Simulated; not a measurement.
## Structures of Be3I: which is lowest?

Plane-wave DFT with scalar-relativistic PAW potentials, cutoff 420 eV, Γ-centred meshes chosen by cell and gap, Gaussian smearing with energies taken to zero width. Every cell was relaxed (cell and atoms) in a run of its own, within the symmetry of its start. Functional: PBE.

Relaxed structures (starts from databases or built by putting these elements on another compound's sites):
A. Fm-3m, 4 atoms in the computed cell, a = 6.176 Å; sites (symmetry × multiplicity) Be -43m × 8 + m-3m × 4, I m-3m × 4; start: built
B. R-3c, 8 atoms in the computed cell, a = 5.842 Å, c = 12.582 Å; sites (symmetry × multiplicity) Be .2 × 18, I -3. × 6; start: built
C. I4/mmm, 4 atoms in the computed cell, a = 3.462 Å, c = 11.352 Å; sites (symmetry × multiplicity) Be -4m2 × 4 + 4/mmm × 2, I 4/mmm × 2; start: built

Question: Rank them by energy. Could pressure change the order?

Answer:
| structure | group | E − E(lowest) (meV/atom) | V (Å³/atom) | gap on mesh (eV) |
| --- | --- | --- | --- | --- |
| B | R-3c | 0.0 | 15.49 | 0.00 |
| C | I4/mmm | 234 | 17.01 | 0.00 |
| A | Fm-3m | 436 | 14.72 | 0.00 |

B is lowest, 234 meV/atom under C. A is denser by 0.77 Å³/atom, so pressure favours it: ΔE/ΔV, with ΔE in eV and 1 eV/Å³ = 160.2 GPa, gives about 91 GPa for equal enthalpy if both cells were rigid; at such pressures compression changes ΔV much, so this is a scale only. Other structures may lie lower than all of these, and vibrations aren't counted.

Spin-orbit coupling is left out, which matters for the bands of heavy elements. Spin polarisation was left out, and a magnetic state may lie lower.

Cost: 3 timed runs behind this (PBE cell relaxation; inputs of 4 to 8 atoms) needed 11 to 87 s of wall time each, on one thread of Intel Xeon 6975P-C (Granite Rapids). Launch command: `dft run input.yaml --threads 1 --pin off --max-ram 2560MiB --backend cpu --events-out ev --progress --plain --runs-dir out`. The hosts were shared, and the program was a development build.
